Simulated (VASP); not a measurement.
# Ge (P4_2/mmc) in VASP: single point with PBE

Aim: the single point of Ge with PBE.

Program: VASP 6.6.1. These are calculated values, not measurements. Logs are shortened: lines on timing, memory, paths and dates and some standing lists are left out, and cuts for length are marked.

**1. The crystal as given**

The structure is tetragonal, space group P4_2/mmc (No. 131). The conventional cell has a = 3.493 Å, b = 3.493 Å, c = 6.584 Å, α = 90.00°, β = 90.00°, γ = 90.00°. Ge (site symmetry mmm) has 4 Ge at 2.40 Å as nearest neighbours. Around Ge (site symmetry -4m2) lie 4 Ge at 2.40 Å.

The cell was built by a generator and needn't be a form met in nature.

**2. Single point, PBE**

INCAR

```
PREC     = Accurate       # precision mode
ENCUT    = 520            # plane-wave cutoff, eV
EDIFF    = 1E-6           # SCF threshold, eV
ISMEAR   = 0              # smearing method
SIGMA    = 0.1            # smearing width, eV
LREAL    = F              # projectors in reciprocal space
LASPH    = T              # aspherical terms in the spheres
NELM     = 100            # most SCF steps
ALGO     = Normal         # electronic algorithm
ISIF     = 2              # what is computed and relaxed
LWAVE    = F              # write WAVECAR
LCHARG   = T              # write CHGCAR
GGA      = PE             # functional
LELF     = T              # ELF
LVHAR    = T            
NBANDS   = 36             # bands
```

KPOINTS

```
Automatic mesh
0
Gamma
  6 6 4
```

POSCAR

```
Ge
1.0
    3.4931696400      0.0000000000      0.0000000000
    0.0000000000      3.4931696400      0.0000000000
    0.0000000000      0.0000000000      6.5841524400
Ge
4
Direct
    0.0000000000      0.5000000000      0.0000000000
    0.5000000000      0.0000000000      0.5000000000
    0.0000000000      0.0000000000      0.2500000000
    0.0000000000      0.0000000000      0.7500000000
```

Potentials or basis: VASP PAW PBE potentials, release 64 (Ge_d).

On the command line:

```
$ cat potpaw_PBE.64/Ge_d/POTCAR > POTCAR
$ mpirun -np 1 vasp_std > vasp.out
```

OUTCAR:

```text
PREC = Accurate
   ENCUT = 520
   EDIFF = 1E-6
   ISMEAR = 0
   LREAL = F
   LASPH = T
   NELM = 100
   ISIF = 2
   GGA = PE

 ion  position               nearest neighbor table
   1  0.000  0.500  0.000-   3 2.40   4 2.40   3 2.40   4 2.40
   2  0.500  0.000  0.500-   3 2.40   4 2.40   3 2.40   4 2.40
   3  0.000  0.000  0.250-   1 2.40   2 2.40   1 2.40   2 2.40
   4  0.000  0.000  0.750-   1 2.40   2 2.40   1 2.40   2 2.40

  LATTYP: Found a simple tetragonal cell.
 ALAT       =     3.4931696400
 C/A-ratio  =     1.8848647843

  Lattice vectors:

 A1 = (   3.4931696400,   0.0000000000,   0.0000000000)
 A2 = (   0.0000000000,   3.4931696400,   0.0000000000)
 A3 = (   0.0000000000,   0.0000000000,   6.5841524400)

Analysis of symmetry for initial positions (statically):
=====================================================================
 Subroutine PRICEL returns:
 Original cell was already a primitive cell.

 Routine SETGRP: Setting up the symmetry group for a
 simple tetragonal supercell.

 Subroutine GETGRP returns: Found 16 space group operations
 (whereof  8 operations were pure point group operations)
 out of a pool of 16 trial point group operations.

The static configuration has the point symmetry D_2h.
 The point group associated with its full space group is D_4h.

Analysis of symmetry for dynamics (positions and initial velocities):
=====================================================================
 Subroutine PRICEL returns:
 Original cell was already a primitive cell.

 Routine SETGRP: Setting up the symmetry group for a
 simple tetragonal supercell.

 Subroutine GETGRP returns: Found 16 space group operations
 (whereof  8 operations were pure point group operations)
 out of a pool of 16 trial point group operations.

The dynamic configuration has the point symmetry D_2h.
 The point group associated with its full space group is D_4h.

 Subroutine INISYM returns: Found 16 space group operations
 (whereof  8 operations are pure point group operations),
 and found     1 'primitive' translations

----------------------------------------------------------------------------------------

                                     Primitive cell

  volume of cell :      80.3414

  direct lattice vectors                    reciprocal lattice vectors
     3.493169640  0.000000000  0.000000000     0.286272956  0.000000000  0.000000000
     0.000000000  3.493169640  0.000000000     0.000000000  0.286272956  0.000000000
     0.000000000  0.000000000  6.584152440     0.000000000  0.000000000  0.151879837

  length of vectors
     3.493169640  3.493169640  6.584152440     0.286272956  0.286272956  0.151879837

  position of ions in fractional coordinates (direct lattice)
     0.000000000  0.500000000  0.000000000
     0.500000000  0.000000000  0.500000000
     0.000000000  0.000000000  0.250000000
     0.000000000  0.000000000  0.750000000

  ion indices of the primitive-cell ions
   primitive index   ion index
                 1           1
                 2           2
                 3           3
                 4           4

----------------------------------------------------------------------------------------

 KPOINTS: Automatic mesh

Automatic generation of k-mesh.
 Grid dimensions read from file:
 generate k-points for:    6    6    4

 Generating k-lattice:

  Cartesian coordinates                     Fractional coordinates (reciprocal lattice)
     0.047712159  0.000000000  0.000000000     0.166666667  0.000000000  0.000000000
     0.000000000  0.047712159  0.000000000     0.000000000  0.166666667  0.000000000
     0.000000000  0.000000000  0.037969959     0.000000000  0.000000000  0.250000000

  Length of vectors
     0.047712159  0.047712159  0.037969959

  Shift w.r.t. Gamma in fractional coordinates (k-lattice)
     0.000000000  0.000000000  0.000000000

 Subroutine IBZKPT returns following result:
 ===========================================

 Found     30 irreducible k-points:

 Following reciprocal coordinates:
            Coordinates               Weight
  0.000000  0.000000  0.000000      1.000000
  0.166667  0.000000  0.000000      4.000000
  0.333333  0.000000  0.000000      4.000000
  0.500000  0.000000  0.000000      2.000000
  0.166667  0.166667  0.000000      4.000000
  0.333333  0.166667  0.000000      8.000000
[... 16 lines left out ...]
  0.333333  0.000000  0.500000      4.000000
  0.500000  0.000000  0.500000      2.000000
 [... further k-points ...]
   k-points           NKPTS =     30   k-points in BZ     NKDIM =     30   number of bands    NBANDS=     36
   number of dos      NEDOS =    301   number of ions     NIONS =      4
   total plane-waves  NPLWV =  39200
   dimension x,y,z NGX =    28 NGY =   28 NGZ =   50
   dimension x,y,z NGXF=    56 NGYF=   56 NGZF=  100
   ions per type =               4
   NGX,Y,Z   is equivalent  to a cutoff of  13.33, 13.33, 12.62 a.u.
   NGXF,Y,Z  is equivalent  to a cutoff of  26.65, 26.65, 25.25 a.u.
 SYSTEM =  unknown system
   PREC   = accura    normal or accurate (medium, high low for compatibility)
   ISTART =      0    job   : 0-new  1-cont  2-samecut
   ICHARG =      2    charge: 1-file 2-atom 10-const
   ISPIN  =      1    spin polarized calculation?
   LNONCOLLINEAR =      F non collinear calculations
   LSORBIT =      F    spin-orbit coupling
   LASPH  =      T    aspherical Exc in radial PAW
   ENCUT  =  520.0 eV  38.22 Ry    6.18 a.u.   6.49  6.49 12.24*2*pi/ulx,y,z
   NELM   =    100;   NELMIN=  2; NELMDL= -5     # of ELM steps
   EDIFF  = 0.1E-05   stopping-criterion for ELM
   LREAL  =      F    real-space projection
   EDIFFG = 0.1E-04   stopping-criterion for IOM
   NSW    =      0    number of steps for IOM
   IBRION =     -1    ionic relax: 0-MD 1-quasi-New 2-CG
   NFREE  =      0    steps in history (QN), initial steepest desc. (CG)
   ISIF   =      2    stress and relaxation
   ISYM   =      2    0-nonsym 1-usesym 2-fastsym
   POTIM  = 0.5000    time-step for ionic-motion
   TEBEG  =    0.0;   TEEND  =   0.0 temperature during run
   PSTRESS=    0.0 pullay stress
   NELECT =      56.0000    total number of electrons
   NUPDOWN=      -1.0000    fix difference up-down
   EMIN   =  10.00;   EMAX   =-10.00  energy-range for DOS
   EFERMI =   0.00;   METHOD = LEGACY
   ISMEAR =     0;   SIGMA  =   0.10  broadening in eV -4-tet -1-fermi 0-gaus
   EFERMI_NEDOS =   21; number of points for ismear=-14 and -15
   IALGO  =     38    algorithm
   IMIX   =      4    mixing-type and parameters
     AMIX     =   0.40;   BMIX     =  1.00
     AMIX_MAG =   1.60;   BMIX_MAG =  1.00
  volume/ion in A,a.u.               =      20.09       135.54
  Fermi-wavevector in a.u.,A,eV,Ry     =   1.451525  2.742984 28.666441  2.106924
  Thomas-Fermi vector in A             =   2.569012
   LORBIT       =      0    0 simple, 1 ext, 2 COOP (PROOUT), +10 PAW based schemes
   GGA     = PE    functional components
   LHFCALC =     F    Hartree Fock is set to
   AEXX    =    0.0000 exact exchange contribution
   IVDW    =     0    specifies the selected vdW correction
   LEPSILON=     F    determine dielectric tensor
   LRPA    =     F    only Hartree local field effects (RPA)
 non-spin polarized calculation
 Gauss-broadening in eV      SIGMA  =   0.10
  energy-cutoff  :      520.00
  volume of cell :       80.34
 maximum number of plane-waves:      2192
 NGX is ok and might be reduce to    28
   NGX = 13   NGY = 13   NGZ = 25

 number of electron      55.9999968 magnetization

 Free energy of the ion-electron system (eV)
  ---------------------------------------------------
  ext. energy  EPLUGINS =         0.00000000
  ---------------------------------------------------
  free energy    TOTEN  =       -15.61415484 eV

  energy without entropy =      -15.60709927  energy(sigma->0) =      -15.61062706

 E-fermi :   5.8867     XC(G=0): -10.6675

 val. band max:        5.8691879990   @ k =   0.5000   0.1667   0.0000
 cond. band min:       5.9090428423   @ k =   0.0000   0.0000   0.5000
 fundamental gap:      0.0398548432
 Fermi energy:         5.8866506454

 k-point     1 :       0.0000    0.0000    0.0000
  band No.  band energies     occupation
      1     -19.1223      2.00000
      2     -19.1223      2.00000
      3     -19.0548      2.00000
      4     -19.0188      2.00000
      5     -18.9203      2.00000
      6     -18.9203      2.00000
[... 28 lines left out ...]
     35      11.6291      0.00000
     36      11.6900      0.00000

 k-point     2 :       0.1667    0.0000    0.0000
  band No.  band energies     occupation
      1     -19.1210      2.00000
      2     -19.1001      2.00000
      3     -19.0444      2.00000
      4     -19.0114      2.00000
      5     -18.9416      2.00000
      6     -18.9329      2.00000
[... 28 lines left out ...]
     35      12.4503      0.00000
     36      13.9565      0.00000

 k-point     3 :       0.3333    0.0000    0.0000
  band No.  band energies     occupation
      1     -19.1182      2.00000
      2     -19.0432      2.00000
      3     -19.0304      2.00000
      4     -18.9980      2.00000
      5     -18.9631      2.00000
      6     -18.9445      2.00000
[... 28 lines left out ...]
     35      12.8423      0.00000
     36      12.8523      0.00000

 k-point     4 :       0.5000    0.0000    0.0000
  band No.  band energies     occupation
      1     -19.1167      2.00000
      2     -19.0266      2.00000
      3     -19.0019      2.00000
      4     -18.9984      2.00000
      5     -18.9559      2.00000
      6     -18.9488      2.00000
[... 28 lines left out ...]
     35      12.0491      0.00000
     36      13.0400      0.00000

 k-point     5 :       0.1667    0.1667    0.0000
  band No.  band energies     occupation
      1     -19.1048      2.00000
      2     -19.0922      2.00000
      3     -19.0327      2.00000
      4     -19.0102      2.00000
      5     -18.9560      2.00000
      6     -18.9336      2.00000
[... 655 lines left out ...]
 k-point    22 :       0.1667    0.0000    0.5000
  band No.  band energies     occupation
      1     -19.1237      2.00000
      2     -19.1023      2.00000
      3     -18.9923      2.00000
      4     -18.9830      2.00000
      5     -18.9669      2.00000
      6     -18.9645      2.00000
[... 28 lines left out ...]
     35      12.5236      0.00000
     36      13.0251      0.00000

 k-point    23 :       0.3333    0.0000    0.5000
  band No.  band energies     occupation
      1     -19.1281      2.00000
      2     -19.0609      2.00000
      3     -19.0182      2.00000
      4     -18.9731      2.00000
      5     -18.9444      2.00000
      6     -18.9280      2.00000
[... 28 lines left out ...]
     35      14.0923      0.00000
     36      14.5729      0.00000

 k-point    24 :       0.5000    0.0000    0.5000
  band No.  band energies     occupation
      1     -19.1302      2.00000
      2     -19.0410      2.00000
      3     -19.0295      2.00000
      4     -18.9658      2.00000
      5     -18.9290      2.00000
      6     -18.9193      2.00000
[... 28 lines left out ...]
     35      13.9084      0.00000
     36      13.9286      0.00000

 [... further k-points ...]
[... 5 lines left out ...]
  --------------------------------------------------------------------------------------
  -------------------------------------------------------------------------------------
  Total        6.5692589      6.5692589      8.5104162      0.0000000      0.0000000      0.0000000
  in kB      131.0049571    131.0049571    169.7157510      0.0000000      0.0000000      0.0000000
  external PRESSURE =     143.9085551 kB  Pullay stress =       0.0000000 kB

 VOLUME and BASIS-vectors are now :
 -----------------------------------------------------------------------------
  energy-cutoff  :      520.00
  volume of cell :       80.34
      direct lattice vectors                 reciprocal lattice vectors
     3.493169640  0.000000000  0.000000000     0.286272956  0.000000000  0.000000000
     0.000000000  3.493169640  0.000000000     0.000000000  0.286272956  0.000000000
     0.000000000  0.000000000  6.584152440     0.000000000  0.000000000  0.151879837

 POSITION                                       TOTAL-FORCE (eV/Angst)
 -----------------------------------------------------------------------------------
      0.00000      1.74658      0.00000         0.000000      0.000000      0.000000
      1.74658      0.00000      3.29208         0.000000      0.000000      0.000000
      0.00000      0.00000      1.64604         0.000000      0.000000      0.000000
      0.00000      0.00000      4.93811         0.000000      0.000000      0.000000
 -----------------------------------------------------------------------------------
    total drift:                                0.000000      0.000000      0.000000

  FREE ENERGIE OF THE ION-ELECTRON SYSTEM (eV)
  ---------------------------------------------------
  free  energy   TOTEN  =       -15.6141548439 eV

  energy  without entropy=      -15.6070992672  energy(sigma->0) =      -15.61062706
```

Wall time 91 s (1 thread of AMD EPYC 7R13 (Zen 3), shared host); peak memory 0.18 GiB.

Results:

| Quantity | Value |
| --- | --- |
| Free energy | -15.6142 eV |
| Pressure | 14.4 GPa |
| Band gap on the k mesh | none (metal or under the smearing width) |
